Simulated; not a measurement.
Level of theory: DFT PBE, scalar-relativistic, plane waves, PAW, and for the lanthanide a 4f-in-core norm-conserving potential. Settings: cutoff 660 eV, Γ-centred meshes spaced at most about 0.3 Å⁻¹, and about 0.25 Å⁻¹ or finer for metals (2π included), Gaussian smearing. No spin polarisation.

These are static total energies at zero pressure.

Two forms of Pr₂F were relaxed alike.

1.

```
Pr F
1.0
     3.60388    0.00000    0.00000
    -1.80194    3.12105    0.00000
     0.00000    0.00000    7.99848
Pr F
2 1
Direct
  0.00000 0.00000 0.78653
  0.00000 0.00000 0.21347
  0.00000 0.00000 0.50000
```

2.

```
Pr F
1.0
    -3.50157    3.50157    2.96485
     3.50157   -3.50157    2.96485
     3.50157    3.50157   -2.96485
Pr F
4 2
Direct
  0.16274 0.66274 0.82548
  0.66274 0.83726 0.50000
  0.83726 0.33726 0.17452
  0.33726 0.16274 0.50000
  0.75000 0.75000 0.00000
  0.25000 0.25000 0.00000
```

Question: Which is lower in energy, and by how much?

Answer: Cell 1 is lower, by 46 meV/atom. Cell 1 has space group P6/mmm (No. 191), 30.0 Å³/atom and no gap on its mesh; cell 2 has space group I4/mcm (No. 140), 24.2 Å³/atom and no gap. Counting F atoms around Pr (those within 1.25 times the shortest such distance or 1.15 times the sum of covalent radii, 1.27 where that leaves under three), cell 1 has Pr 1 and cell 2 has Pr 4. The lower one is the more open, so pressure narrows the difference. In cell 1, around Pr lie 1 F at 2.29 Å and 7 Pr at 3.41–3.60 Å; F is surrounded by 2 Pr at 2.29 Å. In cell 2, Pr has 4 F at 3.01 Å, 1 Pr at 3.22 Å, 2 Pr at 3.43 Å and 8 Pr at 3.71–3.74 Å; F is surrounded by 2 F at 2.96 Å and 8 Pr at 3.01 Å. Both come from invented guesses. The lowest form computed isn't among them: it has the cuprite type, space group Pn-3m (No. 224), 28.8 Å³/atom and lies 0.31 eV/atom below the best shown.

In P6/mmm an odd number of valence electrons (the lanthanide is held trivalent, its 4f shell in the core) allows no gap without spin; another valence of the lanthanide, a larger cell or a magnetic state could open one. Cells relaxed within their symmetry can be saddle points. Some structure types and database cells were kept out of the candidates from the start, so a known form may be missing.

The lanthanide is trivalent by construction, without f bands, f moments or other valences.
